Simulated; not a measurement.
Method: DFT PBE, scalar-relativistic, plane waves, PAW. All cells share a 420 eV cutoff and Γ-centred k meshes spaced at most about 0.3 Å⁻¹ (2π included). No spin polarisation.

All energies are static (0 K, no zero-point motion).

Two forms of Sn2PbO3 were relaxed alike.

A.

Space group P4/nmm:1 (No. 129). a = 3.925 Å, b = 3.925 Å, c = 15.885 Å, α = 90.00°, β = 90.00°, γ = 90.00°
```json
{"atom": "Sn", "site": "2c", "symmetry": "4mm", "x": "0.5000", "y": "0.0000", "z": "0.5857"}
{"atom": "Sn", "site": "2c", "symmetry": "4mm", "x": "0.0000", "y": "0.5000", "z": "0.7295"}
{"atom": "Pb", "site": "2c", "symmetry": "4mm", "x": "0.5000", "y": "0.0000", "z": "0.9220"}
{"atom": "O", "site": "4f", "symmetry": "2mm.", "x": "0.5000", "y": "0.5000", "z": "0.6576"}
{"atom": "O", "site": "2a", "symmetry": "-4m2", "x": "0.5000", "y": "0.5000", "z": "0.0000"}
```

B.

Space group P4/nmm:1 (No. 129). a = 3.923 Å, b = 3.923 Å, c = 15.888 Å, α = 90.00°, β = 90.00°, γ = 90.00°
```json
{"atom": "Sn", "site": "2c", "symmetry": "4mm", "x": "0.0000", "y": "0.5000", "z": "0.7548"}
{"atom": "Sn", "site": "2c", "symmetry": "4mm", "x": "0.5000", "y": "0.0000", "z": "0.9282"}
{"atom": "Pb", "site": "2c", "symmetry": "4mm", "x": "0.5000", "y": "0.0000", "z": "0.6049"}
{"atom": "O", "site": "4f", "symmetry": "2mm.", "x": "0.5000", "y": "0.5000", "z": "0.6833"}
{"atom": "O", "site": "2a", "symmetry": "-4m2", "x": "0.5000", "y": "0.5000", "z": "0.0000"}
```

Problem. Which placement of the atoms is lower in energy, and by how much?

Solution. They are level within the accuracy (2 meV/atom apart, with B the lower in these runs). The two share one framework of sites and differ in which element sits where. A has space group P4/nmm (No. 129), 20.4 Å³/atom and a gap of 0.95 eV on its mesh; B has space group P4/nmm (No. 129), 20.4 Å³/atom and a gap of 0.85 eV. Counting O atoms around Pb and Sn (those within 1.25 times the shortest such distance or 1.15 times the sum of covalent radii, 1.27 where that leaves under three), A and B both have Sn 4, Pb 4. In A, around Sn on its first site lie 4 O at 2.27 Å; Pb has 4 O at 2.32 Å; O on a site of symmetry 2mm is surrounded by 4 Sn at 2.27 Å and 4 O at 2.78 Å; 2 more sites not described. In B, around Sn on its first site lie 4 O at 2.27 Å; Pb has 4 O at 2.32 Å; O on a site of symmetry 2mm has 2 Sn at 2.27 Å, 2 Pb at 2.32 Å and 4 O at 2.77 Å; 2 more sites not described. Both come from invented guesses. The lowest form computed isn't among them: it has space group Pmmn (No. 59), 20.1 Å³/atom and lies 24 meV/atom below the best shown.

Weakly bound directions are ill-defined at this level, which has no dispersion term (P4/nmm at 20.4 Å³/atom), and this can change margins and order among such cells. These runs have no spin–orbit coupling, which can matter for Pb. Kohn–Sham gaps at this level usually fall short of measured ones. The missing spin–orbit coupling can work the other way here.
